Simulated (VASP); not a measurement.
Wanted: the native input for a VASP 6.6.1 run.

| Quantity | Value |
| --- | --- |
| Task | work function |
| Functional | PBE |
| Potentials or basis | VASP PAW PBE potentials, release 64 (Si, C) |
| Cutoff | 520 eV |
| k mesh | 8 × 6 × 1 |
| Occupations | gaussian, width 0.02 eV |
| Spin | no spin polarisation |
| Further INCAR settings | ALGO = Normal; EDIFF = 1e-06 |

The structure of SiC lies in POSCAR:

```
SiC
1.0
    3.0829860000      0.0000000000      0.0000000000
    0.0000000000      4.3600000000      0.0000000000
    0.0000000000      0.0000000000     26.3319420000
Si C
9 9
Direct
    0.0000000000      0.0442490000      0.2737970000
    0.5000000000      0.4943440000      0.3211610000
    0.0000000000      0.9973750000      0.3826220000
    0.5000000000      0.4946030000      0.4409360000
    0.0000000000      0.9959240000      0.5000000000
    0.5000000000      0.4946030000      0.5590640000
    0.0000000000      0.9973750000      0.6173780000
    0.5000000000      0.4943440000      0.6788390000
    0.0000000000      0.0442490000      0.7262030000
    0.5000000000      0.2403830000      0.2643340000
    0.0000000000      0.7394570000      0.3227320000
    0.5000000000      0.2481690000      0.3819730000
    0.0000000000      0.7453230000      0.4411100000
    0.5000000000      0.2462720000      0.5000000000
    0.0000000000      0.7453230000      0.5588900000
    0.5000000000      0.2481690000      0.6180270000
    0.0000000000      0.7394570000      0.6772680000
    0.5000000000      0.2403830000      0.7356660000
```

One way to write it, as run:

INCAR

```
SYSTEM = SiC
  PREC = Accurate
  ENCUT = 520
  EDIFF = 1E-6
  ISMEAR = 0
  SIGMA = 0.02
  LREAL = .False.
  LASPH = .True.
  NELM = 100
  ALGO = Normal
  ISIF = 2
  LWAVE = .False.
  LCHARG = .True.
  GGA = PE
  LELF = .True.
  LVHAR = .True.
  LVACPOTAV = .True.
```

KPOINTS

```
Automatic mesh
0
Gamma
  8 6 1
  0 0 0
```

Potentials or basis: VASP PAW PBE potentials, release 64 (Si, C).

The run is started by

```console
$ cat potpaw_PBE.64/Si/POTCAR potpaw_PBE.64/C/POTCAR > POTCAR
$ mpirun -np 1 vasp_std > vasp.out
```

It gave:

The largest force is 0.007 eV/Å and the band gap on the k mesh is 0.25 eV, indirect (least direct gap 0.54 eV).

Wall time 4.3 min on 1 thread of Intel(R) Xeon(R) 6975P-C (Granite Rapids), with other jobs on the host, peak memory 0.53 GiB.
